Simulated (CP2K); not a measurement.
Crystal: CuO.

```
CELL_PARAMETERS angstrom
3.17550 0.00000 0.00000
0.00000 3.17550 0.00000
0.00000 0.00000 4.64953
ATOMIC_POSITIONS crystal
Cu 0.00000 0.00000 0.00000
Cu 0.50000 0.50000 0.00000
O 0.50000 0.00000 0.26700
O 0.00000 0.50000 0.73300
```

The cell was built by a generator and needn't be a form met in nature.

Program: CP2K 2026.2. Alike in all runs: no spin polarisation; cell as given; smearing fermi-dirac 0.05 eV. Hardware: 2 MPI ranks on Arm Neoverse V1 (shared host).

**Question.** Order these runs on this cell by their wall time, lowest first.
A. task band structure; level r2SCAN; potentials or basis POTENTIAL_UZH Cu GTH-SCAN-q11, O GTH-SCAN-q6; TZVP-MOLOPT-SCAN-GTH basis; k mesh 8 × 8 × 6; EPS_DEFAULT 1.0E-10; points a segment of the path (NPOINTS) 10; bands added on the path 4; CUTOFF of the grids 850 Ry
B. task band structure; level PBE; potentials or basis POTENTIAL_UZH Cu GTH-PBE-q11, O GTH-PBE-q6; TZVP-MOLOPT-PBE-GTH basis; k mesh 8 × 8 × 6; EPS_DEFAULT 1.0E-9; points a segment of the path (NPOINTS) 10; bands added on the path 6; CUTOFF of the grids 600 Ry
C. task single point; level LDA; potentials or basis GTH_POTENTIALS Cu GTH-PADE-q11, O GTH-PADE-q6; DZVP-MOLOPT-SR-GTH basis; k mesh 6 × 6 × 5; EPS_DEFAULT 1.0E-10; CUTOFF of the grids 600 Ry

**Answer.** C (39 s), B (85 s), A (210 s).

Caveats: the run has no spin polarisation.

Not every run made on this cell is shown here.
